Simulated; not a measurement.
Al3Ga2Sb5 (I-4m2)

Method: DFT PBE, scalar-relativistic, plane waves, PAW.

Plane waves to 420 eV, a k mesh through Γ of 12×12×12 on the computed 10-atom cell and Gaussian smearing (0.02 eV); no spin polarisation.

The structure is relaxed at this level of theory with its symmetry kept, and needn't be the ground state of this composition.

```
Al Ga Sb
1.0
    -2.19956    2.19956   15.54836
     2.19956   -2.19956   15.54836
     2.19956    2.19956  -15.54836
Al Ga Sb
3 2 5
Direct
  0.14979 0.64979 0.50000
  0.75000 0.25000 0.50000
  0.35021 0.85021 0.50000
  0.54981 0.04981 0.50000
  0.95019 0.45019 0.50000
  0.90018 0.90018 0.00000
  0.50000 0.50000 0.00000
  0.09982 0.09982 0.00000
  0.69990 0.69990 0.00000
  0.30010 0.30010 0.00000
```

```json
{
  "Space group": "I-4m2 (No. 119)",
  "Volume per atom": "30.09 Å³",
  "Formation energy from the elements' standard states (uncorrected)": "-0.169 eV/atom",
  "Kohn–Sham band gap": "0.56 eV, direct at Γ",
  "Orbital (Löwdin) character of the top 1 eV of the valence band": "Sb 5p 70 %, Al 3p 14 %, Ga 4p 13 %",
  "Orbital (Löwdin) character of the lowest 1 eV of the conduction band": "Sb 5p 28 %, Al 3p 17 %, Ga 4s 16 %, Sb 5s 13 %, Ga 4p 10 %, Al 3s 9 %, unprojected 6 %",
  "Electron masses at the edge by direction of the standard setting (m_e; one valley, along these axes only; no spin-orbit coupling)": "x: 0.042; y: 0.042; z: 0.044",
  "Hole masses at the edge by direction of the standard setting (m_e; one valley, along these axes only; no spin-orbit coupling)": "x: 2.5, 0.098, 0.051; y: 2.5, 0.098, 0.051; z: 0.34, 0.34, 0.042",
  "Bader charge by site (e)": "Al (2 in the cell) 1.63, Al (1 in the cell) 1.63, Ga (2 in the cell) 0.33, Sb (2 in the cell) -0.99, Sb (1 in the cell) -0.32, Sb (2 in the cell) -1.63"
}
```

Spin-orbit coupling is left out, which matters for the bands of heavy elements.

The cell was found from a structure generator's guess, not taken from experiment. Kohn–Sham gaps at this level usually fall short of measured ones. Löwdin shares on free-atom orbitals overweight diffuse shells in the empty bands.

Wall-clock times with 10 atoms in the input, where recorded: PBE cell relaxation, 3.9 min; PBE single point, 6.1 min. They ran on 4 threads of Intel Xeon at 2.8 GHz (Skylake/Cascade Lake). Launch command: `dft run input.yaml --threads 4 --pin off --max-ram 8192MiB --backend cpu --events-out ev --progress --plain --runs-dir out`. The times give a sense of scale, and aren't a controlled comparison. The hosts were shared with other jobs. The program was a development build.
